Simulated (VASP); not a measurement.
# SnTe (Fm-3m) in VASP: further runs, part 2 of 2

VASP 6.6.1. Earlier steps stand in the parts before.

## (3) Relaxation of cell and atoms, LDA

This run uses another cell than the first one, of 31.28 Å³/atom.

INCAR reads:

```
  ALGO = Normal
  EDIFF = 1E-7
  EDIFFG = -0.005
  ENCUT = 500
  GGA = CA
  GGA_COMPAT = False
  IBRION = 2
  ISIF = 3
  ISMEAR = 0
  LASPH = True
  LCHARG = False
  LREAL = False
  LWAVE = False
  NELM = 120
  NELMIN = 4
  NSW = 70
  PREC = Accurate
  SIGMA = 0.02
```

KPOINTS reads:

```
k-points
0
Gamma
  8 8 8
```

POSCAR reads:

```
SnTe
1.0
    0.0000000000      3.1508500000      3.1508500000
    3.1508500000      0.0000000000      3.1508500000
    3.1508500000      3.1508500000      0.0000000000
Sn Te
1 1
Direct
    0.0000000000      0.0000000000      0.0000000000
    0.5000000000      0.5000000000      0.5000000000
```

Potentials or basis: VASP PAW LDA potentials, release 64 (Sn_d, Te).

On the command line:

```
$ cat potpaw_LDA.64/Sn_d/POTCAR potpaw_LDA.64/Te/POTCAR > POTCAR
$ mpirun -np 1 vasp_std > vasp.out
```

OUTCAR:

```text
EDIFF = 1E-7
   EDIFFG = -0.005
   ENCUT = 500
   GGA = CA
   IBRION = 2
   ISIF = 3
   ISMEAR = 0
   LASPH = True
   LREAL = False
   NELM = 120
   NELMIN = 4
   NSW = 70
   PREC = Accurate

 ion  position               nearest neighbor table
   1  0.000  0.000  0.000-   2 3.15   2 3.15   2 3.15   2 3.15   2 3.15   2 3.15
   2  0.500  0.500  0.500-   1 3.15   1 3.15   1 3.15   1 3.15   1 3.15   1 3.15

  LATTYP: Found a face centered cubic cell.
 ALAT       =     6.3017000000

  Lattice vectors:

 A1 = (   0.0000000000,   3.1508500000,   3.1508500000)
 A2 = (   3.1508500000,   0.0000000000,   3.1508500000)
 A3 = (   3.1508500000,   3.1508500000,   0.0000000000)

Analysis of symmetry for initial positions (statically):
=====================================================================
 Subroutine PRICEL returns:
 Original cell was already a primitive cell.

 Routine SETGRP: Setting up the symmetry group for a
 face centered cubic supercell.

 Subroutine GETGRP returns: Found 48 space group operations
 (whereof 48 operations were pure point group operations)
 out of a pool of 48 trial point group operations.

The static configuration has the point symmetry O_h .

Analysis of symmetry for dynamics (positions and initial velocities):
=====================================================================
 Subroutine PRICEL returns:
[... 234 lines left out ...]
  ext. energy  EPLUGINS =         0.00000000
  ---------------------------------------------------
  free energy    TOTEN  =        -8.83140065 eV

  energy without entropy =       -8.83140065  energy(sigma->0) =       -8.83140065

 E-fermi :   7.1338     XC(G=0):  -9.8715

 val. band max:        7.0502628634   @ k =   0.5000   0.0000   0.0000
 cond. band min:       7.2563164736   @ k =   0.5000   0.0000   0.0000
 fundamental gap:      0.2060536102
 Fermi energy:         7.1338327984

 k-point     1 :       0.0000    0.0000    0.0000
  band No.  band energies     occupation
      1     -14.6934      2.00000
      2     -14.6934      2.00000
      3     -14.6824      2.00000
      4     -14.6824      2.00000
      5     -14.6824      2.00000
      6      -5.9235      2.00000
      7       2.4466      2.00000
      8       4.9160      2.00000
      9       4.9160      2.00000
     10       4.9160      2.00000
     11      10.4683      0.00000
     12      10.4683      0.00000
     13      10.4683      0.00000
     14      11.8441      0.00000
[... 377 lines left out ...]
      1     -14.7036      2.00000
      2     -14.6964      2.00000
      3     -14.6790      2.00000
      4     -14.6766      2.00000
      5     -14.6728      2.00000
      6      -4.3649      2.00000
      7      -1.0369      2.00000
      8       3.2186      2.00000
      9       3.6177      2.00000
     10       6.1769      2.00000
     11       7.5595      0.00000
     12      10.0679      0.00000
     13      10.7618      0.00000
     14      13.1101      0.00000

 [... further k-points ...]

------------------------ aborting loop because EDIFF is reached ----------------------------------------

  FORCE on cell =-STRESS in cart. coord.  units (eV):
  Direction    XX          YY          ZZ          XY          YZ          ZX
  --------------------------------------------------------------------------------------
  -------------------------------------------------------------------------------------
  Total        0.0002081      0.0002081      0.0002081      0.0000000      0.0000000      0.0000000
  in kB        0.0054914      0.0054914      0.0054914      0.0000000      0.0000000      0.0000000
  external PRESSURE =       0.0054914 kB  Pullay stress =       0.0000000 kB
[... 17 lines left out ...]
  FREE ENERGIE OF THE ION-ELECTRON SYSTEM (eV)
  ---------------------------------------------------
  free  energy   TOTEN  =        -8.8314006550 eV

  energy  without entropy=       -8.8314006550  energy(sigma->0) =       -8.83140065

 reached required accuracy - stopping structural energy minimisation
```

Run time: 26 s. Hardware: 1 thread of Intel Xeon 8481C, shared host; peak memory 0.18 GiB.

What came out:

```yaml
Free_energy: -8.8314 eV
Relaxed_volume: 30.36 Å³/atom
Relaxed_cell: a = 4.412 Å, b = 4.412 Å, c = 4.412 Å, α = 60.00°, β = 60.00°, γ = 60.00°
Space_group_after_relaxing_to_0.1_Å: Fm-3m (No. 225)
Energy_gained_by_relaxing: 4.3 meV/atom
Ionic_steps: 3
Pressure_after_relaxing: 0.0 GPa
Band_gap_on_the_k_mesh: 0.21 eV
```

The path:
```
step  energy change (eV)  largest force (eV/Å)  pressure (GPa)  volume (Å³)
   1              0.0000                0.0000           -1.45        62.56
   2             -0.0073                0.0000            0.60        60.03
   3             -0.0085                0.0000            0.00        60.72
```

Final structure:
```yaml
crystal:
  lattice:
    - [0.00000, 3.11953, 3.11953]
    - [3.11953, 0.00000, 3.11953]
    - [3.11953, 3.11953, 0.00000]
  atoms:
    - { symbol: Sn, position: [0.00000, 0.00000, 0.00000] }
    - { symbol: Te, position: [0.50000, 0.50000, 0.50000] }
```

Levels at points of the mesh, in eV from the valence-band top:
```
           k point  band 8  band 9  band 10  band 11  band 12  band 13
(0.00, 0.00, 0.00)   -2.13   -2.13    -2.13     3.42     3.42     3.42
(0.50, 0.00, 0.00)   -1.77   -1.77     0.00     0.21     0.36     0.36
(0.50, 0.50, 0.00)   -5.71   -3.80    -3.80     2.13     5.07     5.07
```

Caveat: semilocal functionals underestimate gaps, and a narrow one can read as zero; spin-orbit coupling is left out, which moves the levels of the heavy elements.

## (4) Relaxation of cell and atoms, PBEsol

This run uses another cell than the first one, of 31.28 Å³/atom.

INCAR reads:

```
SYSTEM = SnTe
ALGO     = Normal         ! electronic algorithm
EDIFF    = 1E-7           ! SCF threshold, eV
EDIFFG   = -0.005         ! ionic threshold
ENCUT    = 500            ! plane-wave cutoff, eV
GGA      = PS             ! functional
GGA_COMPAT= .FALSE.      
IBRION   = 2              ! ionic algorithm
ISIF     = 3              ! what is computed and relaxed
ISMEAR   = 0              ! smearing method
LASPH    = .TRUE.         ! aspherical terms in the spheres
LCHARG   = .FALSE.        ! write CHGCAR
LREAL    = .FALSE.        ! projectors in reciprocal space
LWAVE    = .FALSE.        ! write WAVECAR
NELM     = 120            ! most SCF steps
NELMIN   = 4            
NSW      = 70             ! ionic steps
PREC     = Accurate       ! precision mode
SIGMA    = 0.1            ! smearing width, eV
```

KPOINTS reads:

```
k-points
0
G
  8 8 8
  0 0 0
```

POSCAR is that of step 3.

Potentials or basis: VASP PAW PBE potentials, release 64 (Sn_d, Te).

On the command line:

```
$ cat potpaw_PBE.64/Sn_d/POTCAR potpaw_PBE.64/Te/POTCAR > POTCAR
$ mpirun -np 1 vasp_std > vasp.out
```

Run time: 33 s. Hardware: 1 thread of Intel Xeon 8481C, shared host; peak memory 0.2 GiB.

It converged, with:

```yaml
Free_energy: -8.3381 eV
Relaxed_volume: 31.10 Å³/atom
Relaxed_cell: a = 4.447 Å, b = 4.447 Å, c = 4.447 Å, α = 60.00°, β = 60.00°, γ = 60.00°
Space_group_after_relaxing_to_0.1_Å: Fm-3m (No. 225)
Energy_gained_by_relaxing: 0.2 meV/atom
Ionic_steps: 3
Pressure_after_relaxing: 0.0 GPa
Band_gap_on_the_k_mesh: 0.16 eV
```

The path:
| step | energy change (eV) | largest force (eV/Å) | pressure (GPa) | volume (Å³) |
| --- | --- | --- | --- | --- |
| 1 | 0.0000 | 0.0000 | -0.27 | 62.56 |
| 2 | -0.0003 | 0.0000 | 0.09 | 62.09 |
| 3 | -0.0003 | 0.0000 | 0.00 | 62.20 |

Final structure:
```
Sn Te
1.0
     0.00000    3.14480    3.14480
     3.14480    0.00000    3.14480
     3.14480    3.14480    0.00000
Sn Te
1 1
Direct
  0.00000 0.00000 0.00000
  0.50000 0.50000 0.50000
```

Levels at points of the mesh, in eV from the valence-band top:
| k point | band 6 | band 7 | band 8 | band 9 | band 10 | band 11 | band 12 | band 13 | band 14 |
| --- | --- | --- | --- | --- | --- | --- | --- | --- | --- |
| (0.00, 0.00, 0.00) | -12.81 | -4.63 | -2.09 | -2.09 | -2.09 | 3.40 | 3.40 | 3.40 | 4.76 |
| (0.50, 0.00, 0.00) | -11.50 | -8.34 | -1.75 | -1.75 | 0.00 | 0.16 | 0.39 | 0.39 | 7.76 |
| (0.50, 0.50, 0.00) | -11.20 | -6.44 | -5.59 | -3.72 | -3.72 | 2.13 | 5.00 | 5.00 | 6.46 |

Caveat: semilocal functionals underestimate gaps, and a narrow one can read as zero; the PAW data sets were made with another functional, which shifts forces and pressure a little; spin-orbit coupling is left out, which moves the levels of the heavy elements. A k mesh can miss the band edges.

## (5) Overview

```tsv
task	level	potentials or basis	cell	smearing	gap on the mesh (eV)	pressure (GPa)	relaxed volume (Å³/atom)
single point	LDA	VASP PAW LDA potentials, release 64 (Sn_d, Te)	a = 4.411 Å, angles 60.0°, 2 atoms	gaussian 0.02 eV	0.21	0.0	-
relaxation of cell and atoms	LDA	VASP PAW LDA potentials, release 64 (Sn_d, Te)	relaxed from a = 4.456 Å, angles 60.0°, 2 atoms	gaussian 0.02 eV	0.21	0.0	30.36
relaxation of cell and atoms	PBEsol	VASP PAW PBE potentials, release 64 (Sn_d, Te)	relaxed from a = 4.456 Å, angles 60.0°, 2 atoms	gaussian 0.1 eV	0.16	0.0	31.10
```

Alike in all rows: no spin polarisation; k mesh 8 × 8 × 8; cutoff (eV) 500.

Caveats: semilocal functionals underestimate gaps, and a narrow one can read as zero; spin-orbit coupling is left out, which moves the levels of the heavy elements; the PAW data sets were made with another functional, which shifts forces and pressure a little (at least some runs).

Absolute energies hang on the potentials; compare differences alone.

## (6) Comparison with measurements

Step 2. Measured gap of SnTe: 0.18 eV (direct; 300 K; a printed reference work, textbook). This calculation gives 0.21 eV (+0.03 eV). Spin-orbit coupling on Sn, Te is left out. The value is that of LDA on a finite k mesh, which can miss the band edges, without temperature or zero-point motion.
